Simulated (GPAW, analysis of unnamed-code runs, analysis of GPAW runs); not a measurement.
## Charge-transition level of the Cr on the Ga site in GaP (PBEsol) (GPAW)

Subject: Cr on the Ga site in GaP. Wanted: its charge-transition level, in one set-up (PBEsol, plane waves 500 eV, 32-site cell, PBEsol lattice, k: the single point 1/4 1/4 1/4 then 2x2x2 shifted, dielectric constants 9.1 and 11.1 (handbook)). The model is a cell of 32 host atoms with 1 Ga taken out and 1 Cr put in. The level is the Fermi energy at which two charge states have equal formation energy, after a correction for the images of the charge. A local or semilocal functional is the cheapest first rung.

**The experiment.** (0/-1) level above the valence-band top: 1.125 eV at 4.2 K, by two-step excitation of photoluminescence (optical) (quoted in “Electronic structure of transition-atom impurities in GaP”, 1985, V. A. Singh and Alex Zunger, quoting earlier work (1982)). (+1/0) level above the valence-band top: 0.5 eV, by quenching data and EPR; photocapacitance (quoted in “Electronic structure of transition-atom impurities in GaP”, 1985, V. A. Singh and Alex Zunger, quoting earlier work (1978)). The runs below try to reproduce this.

Program: GPAW 26.7.0. Level of theory: GPAW plane-wave PAW DFT, PBEsol; relaxation of all atoms of a defect supercell. Results are calculated unless marked as measured.

Most raw output is cut from this account.

**1. The starting structure**

The cell holds 32 atoms: 15 Ga, 1 Cr and 16 P. Cell: a = 9.493 Å, b = 9.493 Å, c = 9.493 Å, α = 109.5°, β = 109.5°, γ = 109.5°. It derives from GaP (space group F-43m). Nearest the centre at fractional (0.250, 0.500, 0.250): Cr7 at 0.05 Å, P23 at 2.38 Å, P28 at 2.39 Å, P22 at 2.41 Å, P19 at 2.42 Å, Ga11 at 3.83 Å, Ga14 at 3.84 Å, Ga8 at 3.85 Å. The cell carries charge +1.

The host's primitive cell comes from a first run (GPAW plane-wave PAW DFT, PBEsol; relaxation of cell and atoms of a defect-free cell): vectors of 3.876, 3.876 and 3.876 Å. That is 20.58 Å³ an atom, 1.7 % over the diffraction cell's volume. The supercell is built on it.

**2. Relaxation, charge +1**

Every later number rests on the structure around the defect, so the atoms are relaxed at the host's lattice first.

run.py reads:

```python
import numpy as np
from ase.io import read, write
from ase.parallel import parprint, world
from gpaw import GPAW, PW
from gpaw import setup_paths
from ase.optimize import BFGS

setup_paths.insert(0, '.')
atoms = read('POSCAR')
magmoms = np.zeros(len(atoms))
magmoms[[6]] = 2 / 1
atoms.set_initial_magnetic_moments(magmoms)
calc = GPAW(mode=PW(500),
            xc='PBEsol',
            kpts=[[0.25, 0.25, 0.25]],
            charge=1,
            occupations={'name': 'fermi-dirac', 'width': 0.01, 'fixmagmom': True},
            nbands=74,
            convergence={'density': 1e-05, 'forces': 0.001},
            maxiter=150,
            symmetry='off',
            txt='gpaw.txt')
atoms.calc = calc
opt = BFGS(atoms, trajectory='relax.traj', logfile='-')
done = opt.run(fmax=0.02, steps=80)
parprint('Converged:', done)
energy = atoms.get_potential_energy()
forces = atoms.get_forces()
parprint(f'Energy: {energy:.6f} eV, largest force {np.linalg.norm(forces, axis=1).max():.4f} eV/A')
calc.write('gs.gpw')
write('final.xyz', atoms)
parprint('Moments:', atoms.get_magnetic_moments().round(3))
for s in range(calc.get_number_of_spins()):
    parprint('Levels (eV), spin', s, calc.get_eigenvalues(kpt=0, spin=s)[-16:].round(3))
```

POSCAR reads:

```
Ga Cr Ga P 
 1.0000000000000000
    -5.4810105820480155    5.4810105820480164   -5.4810105820480164
     5.4810105820480164    5.4810105820480164    5.4810105820480164
     5.4810105820480164   -5.4810105820480182   -5.4810105820480173
 Ga  Cr  Ga  P  
   6   1   9  16
Direct
 -0.0042520958956560  0.0009378446720697 -0.0038142689099134
 -0.0021723781377062  0.2541715213010817  0.7505205774461297
  0.0005835125469006  0.5023320563280592  0.5058516254082863
 -0.0060744975323892  0.7483139568151986  0.2461815479207777
  0.2446524018112314  0.0001355463026969  0.7495508274443148
  0.2558501459031435  0.2552159313724335  0.5031803908329608
  0.2540771936427594  0.4978906406511994  0.2518235379405976
  0.2526753113385893  0.7529576624487292  0.0064202430382977
  0.5017389475241842 -0.0016686347907905  0.5044952659930726
  0.4987576067353258  0.2443411576700056  0.2456618716572794
  0.4984552549823947  0.5033917785232755  0.0038921288620664
  0.5007058862773235  0.7490038454625777  0.7549815711379531
  0.7536441807697114  0.0022802871678833  0.2476505377298734
  0.7544732495025496  0.2503626624057430  0.0049702306003868
  0.7504035106485364  0.5011368387692544  0.7453313989239778
  0.7486401581947785  0.7438821942742114  0.4979782759060307
  0.0029295280036849 -0.0031748735022663  0.7516163245269897
 -0.0018868680403497  0.2454274549180476  0.5015426494141126
 -0.0056050569948060  0.4998653868693921  0.2474026143318283
  0.0001447036174680  0.7452998861646879 -0.0042533829544965
  0.2465374216064228 -0.0064436377736082  0.4966108388740651
  0.2533314757739891  0.2471898886196644  0.2485822620288617
  0.2436658691920005  0.4970162602904565 -0.0040868122524678
  0.2441723092250264  0.7492399399683617  0.7468167943202615
  0.4943205444846737 -0.0012966811185896  0.2456451267762842
  0.5017780725896076  0.2516669572627134 -0.0038610292796387
  0.5056341568382759  0.5027030509975366  0.7553413700454890
  0.5012121214605768  0.7554754021345762  0.4998450702853542
  0.7537242690021595 -0.0025002292544430  0.0016637542337369
  0.7529483443016906  0.2469294368060406  0.7480659552872185
  0.7527752830349311  0.5008952264242507  0.5059552148011254
  0.7532604993792119  0.7503085672334836  0.2468193984480606
```

Started as:

```bash
$ gpaw-setup -f PBEsol Cr Ga P
$ OMP_NUM_THREADS=1 mpirun -n 4 gpaw python run.py > stdout
```

The job ended after 17 min (4 MPI ranks of Arm Neoverse N1, shared host; peak memory 1.6 GiB).

Relaxation path:

| step | energy less that of the first step (eV) |
| --- | --- |
| 0 | 0.0000 |
| 1 | -0.3246 |
| 2 | -0.7532 |
| 3 | -0.7711 |
| 4 | -0.8092 |
| 5 | -0.8148 |
| 6 | -0.8192 |
| 7 | -0.8217 |
| 8 | -0.8239 |
| 9 | -0.8247 |
| 10 | -0.8254 |
| 11 | -0.8260 |
| 12 | -0.8267 |
| 13 | -0.8271 |
| 14 | -0.8274 |
| 15 | -0.8276 |
| 16 | -0.8277 |

The atoms that moved most (Å):

| atom | dx | dy | dz | length |
| --- | --- | --- | --- | --- |
| P19 | -0.071 | 0.068 | -0.100 | 0.141 |
| P28 | -0.079 | -0.095 | 0.026 | 0.126 |
| P22 | 0.090 | 0.041 | 0.077 | 0.125 |
| P23 | 0.055 | -0.030 | -0.097 | 0.115 |
| Ga9 | -0.014 | 0.017 | 0.059 | 0.063 |
| Ga4 | -0.011 | 0.037 | -0.049 | 0.062 |
| Ga2 | -0.038 | -0.030 | -0.037 | 0.061 |
| P24 | -0.005 | 0.012 | -0.054 | 0.056 |

The relaxed structure:

```xyz
32
Lattice="-5.4810 5.4810 -5.4810 5.4810 5.4810 5.4810 5.4810 -5.4810 -5.4810" Properties=species:S:1:pos:R:3 pbc="T T T"
Ga    0.0003    0.0005    0.0169
Ga    5.4809   -2.7629   -2.7456
Ga    5.4770    0.0031   -0.0233
Ga    5.4735    2.7560    2.7369
Ga    2.7361   -2.7422   -5.4815
Ga    2.7550    0.0030   -2.7403
Cr    2.7373    2.7367   -0.0032
Ga    2.7576    5.4741    2.7320
Ga   -0.0080   -0.0069   -5.4652
Ga   -0.0033    2.7566   -2.7401
Ga    0.0010    5.4737   -0.0214
Ga    5.4765    2.7204   -2.7408
Ga   -2.7430    2.7402   -5.4873
Ga   -2.7623    5.4841   -2.7455
Ga    2.7370    2.7377   -5.4815
Ga    2.7182    5.4738   -2.7410
P     4.1007   -4.1189   -4.1087
P     4.1135   -1.3765   -1.3795
P     4.0552    1.4211    1.3142
P     4.1112    4.1131    4.1156
P     1.3712   -1.3672   -4.1065
P     1.4184    1.4221   -1.3193
P     1.4208    4.0523    1.3143
P     6.8568    1.3636   -1.3795
P    -1.3701    1.3747   -4.1105
P    -1.3814    4.1140   -1.3768
P     4.1141    1.3627   -4.1195
P     4.0538    4.0534   -1.3204
P    -4.1168    4.1032   -4.1093
P     1.3614    1.3632   -6.8460
P     1.3606    4.1129   -4.1197
P     1.3625    6.8538   -1.3784
```

Neighbours of Cr7 at the end:

| atom | distance (Å) |
| --- | --- |
| P22 | 2.280 |
| P23 | 2.280 |
| P28 | 2.281 |
| P19 | 2.281 |
| Ga6 | 3.868 |
| Ga14 | 3.870 |
| Ga8 | 3.870 |
| Ga9 | 3.870 |
| Ga1 | 3.870 |
| Ga11 | 3.870 |
| Ga3 | 3.870 |
| Ga16 | 3.871 |
| Ga2 | 3.872 |
| Ga4 | 3.872 |
| Ga12 | 3.873 |
| Ga10 | 3.873 |

Read from the output:

```
total moment : 2.000 μB
```

From the first step to the last the energy fell by 0.828 eV, and the largest move was 0.14 Å (P19). Judged within 0.08 Å, the space group went from P1 to I-43m.

**3. Single point, charge +1**

The relaxed structure is kept, and the final numbers are taken at the final level and k-points.

This step: GPAW plane-wave PAW DFT, PBEsol; single point of a defect supercell.

run.py reads:

```python
import numpy as np
from ase.io import read, write
from ase.parallel import parprint, world
from gpaw import GPAW, PW
from gpaw import setup_paths

setup_paths.insert(0, '.')
atoms = read('POSCAR')
magmoms = np.zeros(len(atoms))
magmoms[[6]] = 2 / 1
atoms.set_initial_magnetic_moments(magmoms)
calc = GPAW(mode=PW(500),
            xc='PBEsol',
            kpts={'size': (2, 2, 2), 'gamma': False},
            charge=1,
            occupations={'name': 'fermi-dirac', 'width': 0.01, 'fixmagmom': True},
            nbands=74,
            convergence={'density': 1e-05, 'bands': 71},
            maxiter=150,
            symmetry={'point_group': False},
            txt='gpaw.txt')
atoms.calc = calc
energy = atoms.get_potential_energy()
forces = atoms.get_forces()
parprint(f'Energy: {energy:.6f} eV, largest force {np.linalg.norm(forces, axis=1).max():.4f} eV/A')
calc.write('gs.gpw')
write('final.xyz', atoms)
parprint('Moments:', atoms.get_magnetic_moments().round(3))
for s in range(calc.get_number_of_spins()):
    parprint('Levels (eV), spin', s, calc.get_eigenvalues(kpt=0, spin=s)[-16:].round(3))
field = calc.get_electrostatic_potential()
if world.rank == 0:
    np.save('potential.npy', field)
field = calc.get_pseudo_density()
if world.rank == 0:
    np.save('density.npy', field)
field = calc.get_pseudo_density(spin=0) - calc.get_pseudo_density(spin=1)
if world.rank == 0:
    np.save('spin.npy', field)
```

POSCAR reads:

```
Ga Cr Ga P 
 1.0000000000000000
    -5.4810105820480155    5.4810105820480164   -5.4810105820480164
     5.4810105820480164    5.4810105820480164    5.4810105820480164
     5.4810105820480164   -5.4810105820480182   -5.4810105820480173
 Ga  Cr  Ga  P  
   6   1   9  16
Direct
 -0.0014933578174085  0.0000732729838755 -0.0015089808487306
 -0.0015734297299571  0.2479514187495314  0.7504558736799685
  0.0024011338425624  0.4999129565584912  0.5017570617373980
  0.0017467006962833  0.7507298514396396  0.2496422392398898
[... 2 atom lines left out ...]
  0.2499453147357557  0.4993579913829151  0.2500014458078262
  0.2501403380775281  0.7509302524393380  0.0023352810231607
  0.4979270143974501 -0.0013636353895173  0.4978295323743810
[... 1 atom line left out ...]
  0.5012933315617398  0.4994296551744952  0.0020482335934124
[... 2 atom lines left out ...]
  0.7507329667410505  0.2482919800332686 -0.0015328441487630
[... 1 atom line left out ...]
  0.7493865754342776  0.7473121203990619  0.4980105893136343
[... 2 atom lines left out ...]
  0.0097552584873902  0.4995764009229223  0.2500472539660555
[... 2 atom lines left out ...]
  0.2500802259877833  0.2591248728203163  0.2497427626728868
  0.2497736091741789  0.4992842376482801  0.0097177124916438
[... 4 atom lines left out ...]
  0.4902172099065764  0.7395721873401937  0.4902580773700936
[... 3 atom lines left out ...]
  0.7509743328140032  0.7495278468272824  0.2500313426667258
```

Wall time 13 min (4 MPI ranks); peak memory 2.4 GiB; 53 min of CPU time.

This step gave:

- total moment: 2.000 μB

**4. Relaxation, charge 0**

run.py reads:

```python
import numpy as np
from ase.io import read, write
from ase.parallel import parprint, world
from gpaw import GPAW, PW
from gpaw import setup_paths
from ase.optimize import BFGS

setup_paths.insert(0, '.')
atoms = read('POSCAR')
magmoms = np.zeros(len(atoms))
magmoms[[6]] = 3 / 1
atoms.set_initial_magnetic_moments(magmoms)
calc = GPAW(mode=PW(500),
            xc='PBEsol',
            kpts=[[0.25, 0.25, 0.25]],
            occupations={'name': 'fermi-dirac', 'width': 0.01, 'fixmagmom': True},
            nbands=75,
            convergence={'density': 1e-05, 'forces': 0.001},
            maxiter=150,
            symmetry='off',
            txt='gpaw.txt')
atoms.calc = calc
opt = BFGS(atoms, trajectory='relax.traj', logfile='-')
done = opt.run(fmax=0.02, steps=80)
parprint('Converged:', done)
energy = atoms.get_potential_energy()
forces = atoms.get_forces()
parprint(f'Energy: {energy:.6f} eV, largest force {np.linalg.norm(forces, axis=1).max():.4f} eV/A')
calc.write('gs.gpw')
write('final.xyz', atoms)
parprint('Moments:', atoms.get_magnetic_moments().round(3))
for s in range(calc.get_number_of_spins()):
    parprint('Levels (eV), spin', s, calc.get_eigenvalues(kpt=0, spin=s)[-16:].round(3))
```

POSCAR reads:

```
Ga Cr Ga P 
 1.0000000000000000
    -5.4810105820480155    5.4810105820480164   -5.4810105820480164
     5.4810105820480164    5.4810105820480164    5.4810105820480164
     5.4810105820480164   -5.4810105820480182   -5.4810105820480173
 Ga  Cr  Ga  P  
   6   1   9  16
Direct
 -0.0042520958956560  0.0009378446720697 -0.0038142689099134
 -0.0021723781377062  0.2541715213010817  0.7505205774461297
[... 3 atom lines left out ...]
  0.2558501459031435  0.2552159313724335  0.5031803908329608
  0.2540771936427594  0.4978906406511994  0.2518235379405976
  0.2526753113385893  0.7529576624487292  0.0064202430382977
  0.5017389475241842 -0.0016686347907905  0.5044952659930726
[... 1 atom line left out ...]
  0.4984552549823947  0.5033917785232755  0.0038921288620664
[... 2 atom lines left out ...]
  0.7544732495025496  0.2503626624057430  0.0049702306003868
[... 1 atom line left out ...]
  0.7486401581947785  0.7438821942742114  0.4979782759060307
[... 2 atom lines left out ...]
 -0.0056050569948060  0.4998653868693921  0.2474026143318283
[... 2 atom lines left out ...]
  0.2533314757739891  0.2471898886196644  0.2485822620288617
  0.2436658691920005  0.4970162602904565 -0.0040868122524678
[... 4 atom lines left out ...]
  0.5012121214605768  0.7554754021345762  0.4998450702853542
[... 3 atom lines left out ...]
  0.7532604993792119  0.7503085672334836  0.2468193984480606
```

Wall time 30 min (4 MPI ranks); peak memory 1.6 GiB; 2 h of CPU time.

Step by step (22 of 31):

| step | energy less that of the first step (eV) |
| --- | --- |
| 0 | 0.0000 |
| 1 | -0.2692 |
| 3 | -0.6161 |
| 4 | -0.6516 |
| 6 | -0.6665 |
| 7 | -0.6709 |
| 9 | -0.6788 |
| 10 | -0.6817 |
| 11 | -0.6848 |
| 13 | -0.6897 |
| 14 | -0.6904 |
| 16 | -0.6913 |
| 17 | -0.6916 |
| 19 | -0.6923 |
| 20 | -0.6927 |
| 21 | -0.6931 |
| 23 | -0.6935 |
| 24 | -0.6936 |
| 26 | -0.6940 |
| 27 | -0.6942 |
| 29 | -0.6947 |
| 30 | -0.6948 |

The atoms that moved most (Å):

| atom | dx | dy | dz | length |
| --- | --- | --- | --- | --- |
| P19 | 0.019 | 0.086 | -0.112 | 0.142 |
| P23 | -0.026 | -0.048 | -0.116 | 0.128 |
| P28 | 0.008 | -0.105 | 0.046 | 0.114 |
| P22 | -0.008 | 0.051 | 0.087 | 0.101 |
| P21 | 0.062 | 0.055 | 0.019 | 0.085 |
| Ga2 | -0.075 | -0.007 | -0.036 | 0.083 |
| Ga16 | 0.040 | -0.025 | 0.068 | 0.083 |
| Ga11 | -0.082 | 0.006 | -0.005 | 0.082 |

Final coordinates:

```xyz
32
Lattice="-5.4810 5.4810 -5.4810 5.4810 5.4810 5.4810 5.4810 -5.4810 -5.4810" Properties=species:S:1:pos:R:3 pbc="T T T"
Ga   -0.0441   -0.0054   -0.0060
Ga    5.4441   -2.7397   -2.7444
Ga    5.5157   -0.0016    0.0005
Ga    5.5119    2.7363    2.7415
Ga    2.7378   -2.7427   -5.4833
Ga    2.7279    0.0522   -2.6914
Cr    2.7379    2.7266   -0.0119
Ga    2.7307    5.4220    2.6795
Ga    0.0333   -0.0002   -5.4853
Ga   -0.0445    2.7365   -2.7445
Ga   -0.0334    5.4760    0.0005
Ga    5.5136    2.7410   -2.7409
Ga   -2.7433    2.7407   -5.4843
Ga   -2.7366    5.5362   -2.7965
Ga    2.7376    2.7382   -5.4818
Ga    2.7433    5.4264   -2.6872
P     4.0759   -4.1356   -4.0891
P     4.1047   -1.3517   -1.3558
P     4.1451    1.4389    1.3025
P     4.1000    4.0885    4.0896
P     1.3971   -1.3512   -4.0899
P     1.3209    1.4322   -1.3090
P     1.3401    4.0342    1.2947
P     6.8836    1.3438   -1.3976
P    -1.3795    1.3505   -4.1345
P    -1.4060    4.1334   -1.3946
P     4.1060    1.3857   -4.0960
P     4.1414    4.0437   -1.3003
P    -4.1102    4.1288   -4.1313
P     1.3716    1.3888   -6.8699
P     1.3705    4.0890   -4.0926
P     1.3719    6.8334   -1.3521
```

Neighbours of Cr7 at the end:

| atom | distance (Å) |
| --- | --- |
| P28 | 2.316 |
| P22 | 2.316 |
| P19 | 2.316 |
| P23 | 2.318 |
| Ga6 | 3.786 |
| Ga14 | 3.796 |
| Ga16 | 3.801 |
| Ga8 | 3.809 |

Numbers from this step:

```yaml
total_moment: 3.000 μB
```

First to last step the energy falls by 0.695 eV; the largest move, 0.14 Å, is that of P19. Judged within 0.08 Å, the space group went from P1 to I-42m.

**5. Single point, charge 0**

This step: GPAW plane-wave PAW DFT, PBEsol; single point of a defect supercell.

run.py reads:

```python
import numpy as np
from ase.io import read, write
from ase.parallel import parprint, world
from gpaw import GPAW, PW
from gpaw import setup_paths

setup_paths.insert(0, '.')
atoms = read('POSCAR')
magmoms = np.zeros(len(atoms))
magmoms[[6]] = 3 / 1
atoms.set_initial_magnetic_moments(magmoms)
calc = GPAW(mode=PW(500),
            xc='PBEsol',
            kpts={'size': (2, 2, 2), 'gamma': False},
            occupations={'name': 'fermi-dirac', 'width': 0.01, 'fixmagmom': True},
            nbands=75,
            convergence={'density': 1e-05, 'bands': 72},
            maxiter=150,
            symmetry={'point_group': False},
            txt='gpaw.txt')
atoms.calc = calc
energy = atoms.get_potential_energy()
forces = atoms.get_forces()
parprint(f'Energy: {energy:.6f} eV, largest force {np.linalg.norm(forces, axis=1).max():.4f} eV/A')
calc.write('gs.gpw')
write('final.xyz', atoms)
parprint('Moments:', atoms.get_magnetic_moments().round(3))
for s in range(calc.get_number_of_spins()):
    parprint('Levels (eV), spin', s, calc.get_eigenvalues(kpt=0, spin=s)[-16:].round(3))
field = calc.get_electrostatic_potential()
if world.rank == 0:
    np.save('potential.npy', field)
field = calc.get_pseudo_density()
if world.rank == 0:
    np.save('density.npy', field)
field = calc.get_pseudo_density(spin=0) - calc.get_pseudo_density(spin=1)
if world.rank == 0:
    np.save('spin.npy', field)
```

POSCAR reads:

```
Ga Cr Ga P 
 1.0000000000000000
    -5.4810105820480155    5.4810105820480164   -5.4810105820480164
     5.4810105820480164    5.4810105820480164    5.4810105820480164
     5.4810105820480164   -5.4810105820480182   -5.4810105820480173
 Ga  Cr  Ga  P  
   6   1   9  16
Direct
  0.0000623260975118 -0.0045107858541594 -0.0034702441667049
  0.0004265545495673  0.2467080531515300  0.7469841918221880
[... 1 atom line left out ...]
 -0.0004730231699409  0.7524369481255402  0.2527304626152360
[... 1 atom line left out ...]
  0.2502859480864950  0.2536178053647520  0.4943771325446895
  0.2498170008072434  0.4984929574755680  0.2508534091328551
  0.2501815531046873  0.7437219457943184  0.0046783899823119
[... 2 atom lines left out ...]
  0.4994944826355411  0.4964932642007734 -0.0030999082642989
  0.5000841977896380  0.7530258395264384  0.7530129732859984
[... 1 atom line left out ...]
  0.7601414360786031  0.2553922536812459  0.0054670410778158
[... 1 atom line left out ...]
  0.7401630893192208  0.7452810077359223  0.4953995060497423
[... 2 atom lines left out ...]
  0.0124437371501141  0.5094031088253681  0.2593144993471110
[... 2 atom lines left out ...]
  0.2500674692162074  0.2511481613461224  0.2399060566142289
  0.2499077705644905  0.4902697713814520  0.0041439784981245
[... 4 atom lines left out ...]
  0.4875091253703753  0.7466845499996786  0.4964200386534049
[... 3 atom lines left out ...]
  0.7467126889710765  0.7485166902317903  0.2484878034099857
```

It took 12 min on 4 MPI ranks; peak memory 2.4 GiB; 50 min of CPU time.

Numbers from this step:

* total moment: 3.000 μB

(Continued in part 2 of 2.)

[Logs are printed without paths, hosts, clocks, repeated set-up lines and the standing remarks that a program may print on its own settings, such as how far it seeks lower states.]

[Hosts, paths, dates, database ids (printed as entryN), source tags and the programs' standing remarks are cut or masked in the printed files.]

[For some hosts the program warned that the k-mesh of the response run may be too coarse for force constants and the static dielectric constant; such warnings are not shown here.]
